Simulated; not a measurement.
**ThTe (CsCl type): a short molecular-dynamics run**

What do the 24 atoms of a ThTe (CsCl type) supercell do over 30 steps of 3 fs under a Langevin thermostat at 600 K?

All numbers below are computed with an electronic-structure code (DFT PBEsol, scalar-relativistic, plane waves, PAW).

3 further runs of the same task are left out: 3 set aside as unsound or not needed.

## 1. The structure to begin with

The cell holds 24 atoms (Te12Th12): a = 11.384 Å, b = 7.589 Å, c = 7.589 Å, α = 90.00°, β = 90.00°, γ = 90.00°.

The coordinates stand in the first input below.

The cell is a 3×2×2 repeat of the one that an earlier session relaxed at this level (27.320 Å³/atom, 0.00 GPa).

## 2. Dynamics

Input file input.yaml:

```yaml
crystal:
  lattice:
    - [11.3839619547, 0.0, 0.0]
    - [0.0, 7.5893079698, 0.0]
    - [0.0, 0.0, 7.5893079698]
  atoms:
    - { symbol: Th, position: [0.0, 0.0, 0.0] }
    - { symbol: Te, position: [0.1666666667, 0.25, 0.25] }
    - { symbol: Th, position: [0.0, 0.0, 0.5] }
    - { symbol: Te, position: [0.1666666667, 0.25, 0.75] }
    - { symbol: Th, position: [0.0, 0.5, 0.0] }
    - { symbol: Te, position: [0.1666666667, 0.75, 0.25] }
    - { symbol: Th, position: [0.0, 0.5, 0.5] }
    - { symbol: Te, position: [0.1666666667, 0.75, 0.75] }
    - { symbol: Th, position: [0.3333333333, 0.0, 0.0] }
    - { symbol: Te, position: [0.5, 0.25, 0.25] }
    - { symbol: Th, position: [0.3333333333, 0.0, 0.5] }
    - { symbol: Te, position: [0.5, 0.25, 0.75] }
    - { symbol: Th, position: [0.3333333333, 0.5, 0.0] }
    - { symbol: Te, position: [0.5, 0.75, 0.25] }
    - { symbol: Th, position: [0.3333333333, 0.5, 0.5] }
    - { symbol: Te, position: [0.5, 0.75, 0.75] }
    - { symbol: Th, position: [0.6666666667, 0.0, 0.0] }
    - { symbol: Te, position: [0.8333333333, 0.25, 0.25] }
    - { symbol: Th, position: [0.6666666667, 0.0, 0.5] }
    - { symbol: Te, position: [0.8333333333, 0.25, 0.75] }
    - { symbol: Th, position: [0.6666666667, 0.5, 0.0] }
    - { symbol: Te, position: [0.8333333333, 0.75, 0.25] }
    - { symbol: Th, position: [0.6666666667, 0.5, 0.5] }
    - { symbol: Te, position: [0.8333333333, 0.75, 0.75] }
basis:
  ecutwfc: 420
  ecutrho_ratio: 4
kpoints:
  mp_grid: { grid: [2, 2, 2] }
hamiltonian:
  xc: pbesol
scf:
  occupations: { method: gaussian, width: 0.05 }
output:
  forces: true
  stress: true
  eigenvalues: true
md:
  timestep: 3.0
  n_steps: 30
  ensemble: nvt_langevin
  temperature: 600
  initial_velocities: maxwell_boltzmann
  seed: 239394
```

Started as:

```console
$ dft run input.yaml --threads 8 --pin off --max-ram 12288MiB --backend cpu --events-out ev --progress --plain --runs-dir out
```

What it wrote (excerpt; [...] marks lines left out):

```text
Warning: md: disabling space-group detection — thermal motion breaks the input geometry's symmetry, so no spatial operation reduces the k-mesh or symmetrises the density; time reversal is kept, so that k and −k are solved as one point where they differ and the mesh holds both, and exact [...]
Warning: output.stress: scf.convergence.dr2_threshold = 2.4e-8 eV (the default of an md: trajectory) is looser than the 2.4e-9 eV advised for a printed stress (1e-10 eV for each atom of the cell: 24). What an SCF threshold leaves in a stress goes as its square root, and in the free energy [...]
Warning: RAYON_NUM_THREADS=8 ignored (pool sized by the plan → 8); use --threads N
[...]
Pseudopotentials: kind: paw
Pseudopotential: Th, paw, valence charge 12, recommended cutoff 420 eV (normal), Th.paw
Pseudopotential: Te, paw, valence charge 16, recommended cutoff 420 eV (normal), Te.paw
Functional definition: PBEsol
[...]
Crystal: 24 atoms, lattice volume = 655.689 Å³
Basis set: ecut = 420 eV, 12775 PW (Γ), exchange–correlation on 160×108×108 points (8 copies of the dense FFT grid, shifted against one another)
Bands: 202, of which v1, the nominal top of the filled ones, is band 168 counted from 1 (167 counted from 0)
Symmetry: 1 space group operations
k-points: 8
[...]
SCF iter   1: F=—  HF=-239517.755269 eV  |F-HF|=—  |Δ(HF+E_count)|=         —  Δρ=5.23e-3  dr2=1.80e-1  ethr=1.77e-3  ⟨swp⟩=9.2  Hψ=7528  notcnv=0  defer=11
[...]
md step     0: t =     0.00 fs  T =   575.0 K  F+E_penalty+E_count = -239517.70183444 eV  E_kin = 1.783788 eV  P_inst = 1.5194 GPa  (8 SCF iters)
[...]
md step     7: t =    21.00 fs  T =   369.0 K  F+E_penalty+E_count = -239517.42958354 eV  E_kin = 1.144814 eV  P_inst = 1.6471 GPa  (6 SCF iters)
[...]
md step    14: t =    42.00 fs  T =   399.7 K  F+E_penalty+E_count = -239516.88732071 eV  E_kin = 1.240061 eV  P_inst = 2.1081 GPa  (6 SCF iters)
[...]
md step    21: t =    63.00 fs  T =   277.2 K  F+E_penalty+E_count = -239516.33036109 eV  E_kin = 0.859809 eV  P_inst = 2.4784 GPa  (6 SCF iters)
[...]
md step    28: t =    84.00 fs  T =   467.9 K  F+E_penalty+E_count = -239516.29569366 eV  E_kin = 1.451541 eV  P_inst = 2.5533 GPa  (6 SCF iters)
md step    29: t =    87.00 fs  T =   484.2 K  F+E_penalty+E_count = -239516.31276664 eV  E_kin = 1.502210 eV  P_inst = 2.5391 GPa  (5 SCF iters)
[...]
SCF iter   1: F=—  HF=-239516.333319 eV  |F-HF|=—  |Δ(HF+E_count)|=         —  Δρ=8.27e-4  dr2=2.74e-2  ethr=8.19e-6  ⟨swp⟩=2.1  Hψ=10498  notcnv=0
[...]
```

## 3. The log goes on: molecular dynamics, nvt_langevin, 600 K

The log, continued (excerpt; [...] marks lines left out):

```text
SCF iter   2: F=—  HF=-239516.331447 eV  |F-HF|=—  |Δ(HF+E_count)|=   1.87e-3  Δρ=3.98e-4  dr2=4.19e-3  ethr=8.16e-6  ⟨swp⟩=1.4  Hψ=1622  notcnv=0
[...]
SCF iter   8: F=-239516.331023 eV  HF=-239516.331023 eV  |F-HF|=1.61e-8  |Δ(HF+E_count)|=   1.25e-8  Δρ=7.74e-7  dr2=1.86e-8  ethr=7.14e-12  ⟨swp⟩=15.0  Hψ=9817  notcnv=0
[...]
md step    30: t =    90.00 fs  T =   505.4 K  F+E_penalty+E_count = -239516.33102262 eV  E_kin = 1.567841 eV  P_inst = 2.5257 GPa  (8 SCF iters)
SCF converged after 8 iterations
Free energy (F): -239516.331023 eV
[...]
E sigma→0 (E₀):  -239516.322407 eV
Entropy (-TS):   -0.017231 eV (-0.718 meV/atom)
Fermi energy:    16.072268 eV
[...]
--- Forces (eV/Å), atoms counted from 1 ---
  atom   1  Th     0.16497095    -0.76081424    -0.20230675
  atom   2  Te    -0.08634550    -0.32985972    -0.29476764
  atom   3  Th    -0.70465292    -1.08682194    -0.54723473
  atom   4  Te    -1.52433606    -0.05724880    -0.05662175
  atom   5  Th     0.70846471     0.53026366     0.13686083
  atom   6  Te    -0.31200301    -0.26307951     1.50231169
  atom   7  Th    -0.30083047     0.04286571    -0.41220051
  atom   8  Te    -0.36003840     0.60457665    -0.31136008
[...]
--- Stress (GPa, compression-positive) ---
        0.216263      -0.104614      -0.073152
       -0.104614       3.477839      -0.016688
       -0.073152      -0.016688       3.116757
  P = ⅓ Tr σ = 2.2703 GPa (22.703 kbar)
--- Band table (eV; the first three rows and the last of 8) ---
[...]
--- MD trajectory: 30 steps, t = 0.0 → 90.0 fs ---
  final state: T = 505.4 K   F+E_penalty+E_count = -239516.33102262 eV   E_kin = 1.567841 eV
```

Wall time 6.4 min (8 threads of Arm Neoverse V2, shared host); peak memory 5.3 GiB.

## 4. Frames and traces

One step in 3; energies are changes from step 0; msd is the mean square displacement from the start, the centre of mass held:

```csv
time (fs),T (K),potential energy change (meV/atom),pressure (GPa),msd Te (Å²),msd Th (Å²)
0.0,575,0.0,1.5,0.000,0.000
9.0,555,2.4,1.6,0.001,0.001
18.0,428,8.7,1.6,0.003,0.002
27.0,361,16.8,1.8,0.005,0.004
36.0,387,26.5,2.0,0.009,0.005
45.0,386,38.0,2.2,0.013,0.008
54.0,319,49.7,2.4,0.017,0.011
63.0,277,57.1,2.5,0.020,0.014
72.0,338,59.6,2.5,0.021,0.015
81.0,425,59.2,2.6,0.022,0.016
90.0,505,57.1,2.5,0.022,0.017
```

time (fs), T (K) and a bar:
```
      0.0        575 ##############################
      3.0        549 ###########################
      9.0        555 ############################
     12.0        516 ########################
     15.0        468 ###################
     21.0        369 #########
     24.0        359 ########
     27.0        361 ########
     30.0        364 #########
     36.0        387 ###########
     39.0        422 ###############
     42.0        400 ############
     48.0        399 ############
     51.0        376 ##########
     54.0        319 ####
     60.0        277 
     63.0        277 
     66.0        309 ###
     69.0        359 ########
     75.0        333 ######
     78.0        363 #########
     81.0        425 ###############
     87.0        484 #####################
     90.0        505 #######################
```

Pair distribution over the second half of the run:

```csv
r (Å),g Th–Th,g Th–Te,g Te–Te
0.68,0.00,0.00,0.00
0.84,0.00,0.00,0.00
1.00,0.00,0.00,0.00
1.16,0.00,0.00,0.00
1.32,0.00,0.00,0.00
1.48,0.00,0.00,0.00
1.64,0.00,0.00,0.00
1.80,0.00,0.00,0.00
1.96,0.00,0.00,0.00
2.12,0.00,0.00,0.00
2.28,0.00,0.00,0.00
2.44,0.00,0.00,0.00
2.60,0.00,0.00,0.00
2.76,0.00,0.00,0.00
2.92,0.00,0.00,0.00
3.08,0.00,3.13,0.00
3.24,0.00,9.48,0.00
3.40,0.00,6.71,0.14
3.56,0.36,0.85,1.08
3.72,5.25,0.00,6.08
```

First peaks of g(r) (not always the tallest), and, where a minimum follows, the mean number of second-named atoms round a first-named one up to the next minimum:

```csv
pair,peak (Å),height,minimum (Å),neighbours
Th–Te,3.24,9.5,-,-
```

## 5. Snapshots as a file

Extended XYZ, with forces in eV/Å:

```xyz
24
Lattice="11.384 0.000 0.000 0.000 7.589 0.000 0.000 0.000 7.589" Properties=species:S:1:pos:R:3:forces:R:3 pbc="T T T" time_fs=24.0 T=359 dE=0.3357
Th   -0.013    0.042   -0.018    0.106   -0.355    0.034
Te    1.890    1.905    1.918    0.019    0.113   -0.228
Th    0.058    0.072    3.806   -0.360   -0.571   -0.298
Te    1.966    1.871    5.664   -0.414    0.191    0.324
Th   -0.086    3.795    0.009    0.726   -0.061   -0.113
Te    1.921    5.673    1.826   -0.276    0.118    0.452
Th    0.010    3.833    3.838    0.140   -0.277   -0.559
Te    1.896    5.623    5.692    0.005    0.521    0.051
Th    3.803   -0.016    0.022   -0.324    0.156   -0.135
Te    5.666    1.930    1.910    0.166   -0.191   -0.028
Th    3.785    0.022    3.791    0.107   -0.214   -0.048
Te    5.664    1.868    5.752    0.255    0.219   -0.421
Th    3.763    3.775   -0.010    0.189    0.080    0.148
Te    5.640    5.735    1.880    0.324   -0.404    0.154
Th    3.798    3.787    3.817    0.143    0.159   -0.179
Te    5.645    5.759    5.696    0.223   -0.581   -0.126
Th    7.542   -0.033   -0.028    0.431    0.222    0.096
Te    9.456    1.911    1.841    0.090   -0.226    0.353
Th    7.589   -0.028    3.768    0.105    0.128    0.061
Te    9.535    1.909    5.656   -0.352   -0.203    0.137
Th    7.597    3.800    0.005   -0.351   -0.006   -0.170
Te    9.509    5.663    1.846   -0.157    0.347    0.351
Th    7.637    3.745    3.806   -0.428    0.339   -0.058
Te    9.537    5.648    5.648   -0.366    0.492    0.202
24
Lattice="11.384 0.000 0.000 0.000 7.589 0.000 0.000 0.000 7.589" Properties=species:S:1:pos:R:3:forces:R:3 pbc="T T T" time_fs=45.0 T=386 dE=0.9111
Th   -0.041    0.077   -0.019    0.365   -0.727    0.025
Te    1.892    1.926    1.945    0.082    0.077   -0.528
Th    0.097    0.125    3.803   -0.561   -1.023   -0.272
Te    2.019    1.907    5.637   -0.762   -0.125    0.573
Th   -0.128    3.764   -0.008    1.205    0.141    0.004
Te    1.931    5.687    1.761   -0.438   -0.009    0.837
Th    0.036    3.848    3.836    0.011   -0.322   -0.748
Te    1.902    5.565    5.692   -0.026    0.955    0.060
Th    3.786   -0.041    0.014   -0.393    0.393   -0.113
Te    5.631    1.951    1.931    0.346   -0.413   -0.101
Th    3.797    0.018    3.800    0.000   -0.228   -0.176
Te    5.638    1.838    5.783    0.419    0.389   -0.685
Th    3.767    3.759   -0.019    0.176    0.200    0.315
Te    5.621    5.766    1.881    0.451   -0.652    0.140
Th    3.796    3.772    3.834    0.375    0.444   -0.396
Te    5.642    5.797    5.690    0.183   -1.018   -0.171
Th    7.500   -0.050   -0.057    0.773    0.282    0.388
Te    9.421    1.911    1.819    0.191   -0.364    0.477
Th    7.605   -0.057    3.770    0.172    0.173   -0.037
Te    9.578    1.903    5.681   -0.692   -0.238   -0.215
Th    7.572    3.776   -0.004   -0.341    0.141   -0.117
Te    9.543    5.634    1.791   -0.453    0.555    0.663
Th    7.662    3.699    3.812   -0.529    0.553   -0.068
Te    9.566    5.603    5.645   -0.554    0.815    0.145
24
Lattice="11.384 0.000 0.000 0.000 7.589 0.000 0.000 0.000 7.589" Properties=species:S:1:pos:R:3:forces:R:3 pbc="T T T" time_fs=66.0 T=309 dE=1.4016
Th   -0.057    0.101   -0.015    0.456   -0.975   -0.049
Te    1.914    1.961    1.943    0.019   -0.109   -0.543
Th    0.135    0.165    3.807   -0.678   -1.326   -0.348
Te    2.069    1.919    5.636   -1.100   -0.213    0.606
Th   -0.139    3.731   -0.029    1.287    0.352    0.074
Te    1.914    5.692    1.694   -0.437   -0.051    1.284
Th    0.066    3.852    3.820   -0.143   -0.208   -0.695
Te    1.924    5.541    5.705   -0.217    1.082   -0.144
Th    3.749   -0.059   -0.011   -0.115    0.496    0.156
Te    5.615    1.938    1.923    0.376   -0.452   -0.062
Th    3.805    0.011    3.824   -0.049   -0.265   -0.567
Te    5.590    1.827    5.784    0.720    0.446   -0.665
Th    3.758    3.766   -0.020    0.364    0.154    0.459
Te    5.657    5.757    1.902    0.180   -0.632   -0.038
Th    3.825    3.760    3.866    0.320    0.612   -0.745
Te    5.642    5.823    5.673    0.167   -1.307   -0.048
Th    7.457   -0.050   -0.074    1.044    0.266    0.511
Te    9.389    1.894    1.793    0.306   -0.332    0.594
Th    7.627   -0.099    3.769    0.213    0.306   -0.086
Te    9.592    1.884    5.678   -0.872   -0.183   -0.368
Th    7.551    3.761   -0.001   -0.265    0.237   -0.194
Te    9.584    5.627    1.752   -0.714    0.532    0.829
Th    7.651    3.658    3.808   -0.351    0.653   -0.048
Te    9.563    5.569    5.642   -0.511    0.918    0.086
24
Lattice="11.384 0.000 0.000 0.000 7.589 0.000 0.000 0.000 7.589" Properties=species:S:1:pos:R:3:forces:R:3 pbc="T T T" time_fs=90.0 T=505 dE=1.3708
Th   -0.035    0.091    0.001    0.165   -0.761   -0.202
Te    1.938    1.977    1.928   -0.086   -0.330   -0.295
Th    0.159    0.140    3.850   -0.705   -1.087   -0.547
Te    2.126    1.919    5.718   -1.524   -0.057   -0.057
Th   -0.098    3.712   -0.051    0.708    0.530    0.137
Te    1.878    5.723    1.675   -0.312   -0.263    1.502
Th    0.093    3.818    3.795   -0.301    0.043   -0.412
Te    1.940    5.580    5.704   -0.360    0.605   -0.311
Th    3.691   -0.080   -0.047    0.680    0.549    0.525
Te    5.649    1.903    1.936    0.097   -0.353   -0.165
Th    3.780   -0.005    3.838    0.223   -0.327   -0.751
Te    5.533    1.828    5.748    1.150    0.295   -0.216
Th    3.747    3.798    0.016    0.606    0.020    0.329
Te    5.690    5.730    1.910   -0.039   -0.390   -0.038
Th    3.882    3.758    3.877   -0.240    0.545   -0.774
Te    5.683    5.767    5.649   -0.055   -0.862    0.170
Th    7.433   -0.029   -0.067    1.010    0.147    0.383
Te    9.371    1.861    1.768    0.393   -0.028    0.728
Th    7.649   -0.138    3.791    0.103    0.564   -0.300
Te    9.570    1.849    5.669   -0.750    0.074   -0.263
Th    7.512    3.786    0.024    0.136    0.081   -0.328
Te    9.628    5.660    1.769   -0.830    0.163    0.673
Th    7.611    3.664    3.808    0.152    0.437   -0.010
Te    9.555    5.614    5.626   -0.222    0.406    0.221
```

## 6. Summary of results

| quantity | value |
| --- | --- |
| length | 30 steps of 3 fs |
| temperature, first and last step | 575 and 505 K |
| temperature, second half | mean 371 K, from 277 to 505 K |
| potential energy, second half | +54 meV/atom from the start |
| mean square displacement, second half | Te 0.019, Th 0.014 Å² |

**Reading.** Against a set 600 K the second half averages 371 K with a spread of 68 K (in equilibrium 24 atoms would scatter by about 100 K, over a far longer run); 54 meV/atom has gone into potential energy, and a thermostat that acts over some 100 fs has not made it up in 90 fs. The farthest move is 0.23 Å, against a mean nearest distance of 3.3 Å at the start: no atom has changed site so far. Averages from a run of 90 fs with 24 atoms are rough. Spin–orbit coupling is left out, though the cell holds Th; in elements this heavy it can shift levels and gaps by tenths of an eV. The k-mesh is coarse, so small energy differences aren't converged.
